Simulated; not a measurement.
# Ca3SiO: the cell at several levels of theory

The task here is to estimate one member of a computed series from the others.

Program: an electronic-structure code. PAW datasets, plane waves, zero pressure. All values are calculated for a non-magnetic cell, which may be hypothetical.

## The system as given

The symmetry is Pm-3m (No. 221, cubic); conventional cell a = 4.568 Å, 19.06 Å³ an atom. Near Si stand 12 Ca at 3.23 Å; near O stand 6 Ca at 2.28 Å; near Ca stand 2 O at 2.28 Å and 4 Si at 3.23 Å.

Structure file:

```cif
data_structure
_symmetry_space_group_name_H-M 'Pm-3m'
_symmetry_Int_Tables_number 221
_cell_length_a 4.5676
_cell_length_b 4.5676
_cell_length_c 4.5676
_cell_angle_alpha 90.000
_cell_angle_beta 90.000
_cell_angle_gamma 90.000
_cell_volume 95.29
loop_
_atom_site_label
_atom_site_type_symbol
_atom_site_symmetry_multiplicity
_atom_site_Wyckoff_symbol
_atom_site_fract_x
_atom_site_fract_y
_atom_site_fract_z
_atom_site_occupancy
Si1 Si 1 a 0.00000 0.00000 0.00000 1
O1 O 1 b 0.50000 0.50000 0.50000 1
Ca1 Ca 3 c 0.50000 0.50000 0.00000 1
```

The first run:

Input file input.yaml:

```yaml
crystal:
  lattice:
    - [4.56759032, 0.0, 0.0]
    - [0.0, 4.56759032, 0.0]
    - [0.0, 0.0, 4.56759032]
  atoms:
    - { symbol: Si, position: [0.0, 0.0, 0.0] }
    - { symbol: O, position: [0.5, 0.5, 0.5] }
    - { symbol: Ca, position: [0.5, 0.5, 0.0] }
    - { symbol: Ca, position: [0.5, 0.0, 0.5] }
    - { symbol: Ca, position: [0.0, 0.5, 0.5] }
kpoints:
  mp_grid: { grid: [6, 6, 6] }
hamiltonian:
  xc: pbe
scf:
  occupations: { method: fermi_dirac, width: 0.02 }
relax:
  f_tol: 0.005
  cell: {}
output:
  write_density: true
  write_potential: true
  elf: true
  volumetric_format: npy
```

Run with:

```bash
$ dft run input.yaml --threads 2 --pin off --max-ram 20275MiB --backend cpu --events-out ev --progress --plain --runs-dir out
```

Among the steps run: PBE: cell and atoms; Relaxation with r2SCAN; Relaxing with PBEsol; Relaxation with LDA.

One table of the session follows, with a row left open; its other results are not shown here.

| level | a (Å) | volume (Å³/atom) |
| --- | --- | --- |
| PBE | 4.717 | 20.985 |
| r2SCAN | 4.696 | 20.713 |
| PBEsol | ? | ? |
| LDA | 4.597 | 19.425 |

Estimate the missing values for PBEsol.

**Answer.** a (Å): 4.657; volume (Å³/atom): 20.204. In the column «a (Å)» it lies between LDA (4.597) and r2SCAN (4.696).

LDA gives the smallest cell and PBE the largest; they differ by 8.0 % in volume, a mean of 2.6 % in length.

Wall-clock times with 5 atoms in the input: PBEsol relaxation, 5.2 s; LDA relaxation, 5.8 s; PBE relaxation, 6.7 s; r2SCAN relaxation, 10 s. They ran on 2 threads of AMD EPYC 7R13 (Zen 3). The times give a sense of scale, and aren't a controlled comparison. The hosts were shared with other jobs. The program was a development build.
